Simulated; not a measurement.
Computed with DFT PBE, scalar-relativistic, plane waves, PAW, and for the lanthanide a 4f-in-core norm-conserving potential. Settings: cutoff 690 eV, Γ-centred meshes spaced at most about 0.3 Å⁻¹, and about 0.25 Å⁻¹ or finer for metals (2π included), Gaussian smearing. No spin polarisation.

Each guess is relaxed in cell and atoms at zero pressure, on a coarse mesh first where it starts far from rest and then on a converged one. The steps can't lower the symmetry of the start, but it can rise. Energies are static (0 K, no zero-point motion).

Two unrelaxed guesses for Sm3H:

Guess 1.

```cif
data_structure
_symmetry_space_group_name_H-M 'Fm-3m'
_symmetry_Int_Tables_number 225
_cell_length_a 7.6002
_cell_length_b 7.6002
_cell_length_c 7.6002
_cell_angle_alpha 90.000
_cell_angle_beta 90.000
_cell_angle_gamma 90.000
_cell_volume 439.01
loop_
_atom_site_label
_atom_site_type_symbol
_atom_site_symmetry_multiplicity
_atom_site_Wyckoff_symbol
_atom_site_fract_x
_atom_site_fract_y
_atom_site_fract_z
_atom_site_occupancy
Sm1 Sm 8 c 0.25000 0.75000 0.75000 1
Sm2 Sm 4 b 0.50000 0.00000 0.00000 1
H1 H 4 a 0.00000 0.00000 0.00000 1
```

Guess 2.

```cif
data_structure
_symmetry_space_group_name_H-M 'Pm-3n'
_symmetry_Int_Tables_number 223
_cell_length_a 5.8217
_cell_length_b 5.8217
_cell_length_c 5.8217
_cell_angle_alpha 90.000
_cell_angle_beta 90.000
_cell_angle_gamma 90.000
_cell_volume 197.31
loop_
_atom_site_label
_atom_site_type_symbol
_atom_site_symmetry_multiplicity
_atom_site_Wyckoff_symbol
_atom_site_fract_x
_atom_site_fract_y
_atom_site_fract_z
_atom_site_occupancy
Sm1 Sm 6 c 0.25000 0.00000 0.50000 1
H1 H 2 a 0.00000 0.00000 0.00000 1
```

**Question.** Do they relax into the same structure? If not, which is lower?

**Answer.** No. Guess 2 ends lower, by 123 meV/atom. Guess 1: Fm-3m at 27.4 Å³/atom → Fm-3m (BiF3 (D0_3) type) at 27.9 Å³/atom; Guess 2: Pm-3n at 24.7 Å³/atom → Pm-3n (A15 type) at 28.0 Å³/atom. Counting Sm atoms around H (those within 1.25 times the shortest such distance or 1.15 times the sum of covalent radii, 1.27 where that leaves under three; a plus sign parts nearer from farther groups; the shortest distance is added where it exceeds 1.18 times the sum of covalent radii), the end of guess 1 has H 8+6 from 3.3 Å and the end of guess 2 has H 12 from 3.4 Å. End of guess 1. Conventional cell: a = 7.647 Å. Sm on a site of symmetry -43m has 4 H at 3.31 Å, 4 Sm at 3.31 Å and 6 Sm at 3.82 Å; around Sm on a site of symmetry m-3m lie 8 Sm at 3.31 Å and 6 H at 3.82 Å; around H lie 8 Sm at 3.31 Å and 6 Sm at 3.82 Å. End of guess 2. Conventional cell: a = 6.070 Å. Around Sm lie 2 Sm at 3.03 Å, 4 H at 3.39 Å and 8 Sm at 3.72 Å; H has 12 Sm at 3.39 Å.

Ends held by symmetry can be saddle points. Neither end is the lowest form computed: that has space group Cmmm (No. 65) and lies 0.59 eV/atom below the better end. Even the lowest of the cells shown lies +0.62 eV/atom against the elements. With hydrogen, zero-point motion can shift such differences by 10 meV/atom or more. Some structure types and database cells were kept out of the candidates from the start, so a known form may be missing.

The lanthanide is trivalent by construction, without f bands, f moments or other valences. The reference runs of the other elements, and any phases without the lanthanide, used 420 eV, which shifts energies against them by under 10 meV/atom. The lanthanide's reference is the lowest of its hcp, dhcp and fcc cells.
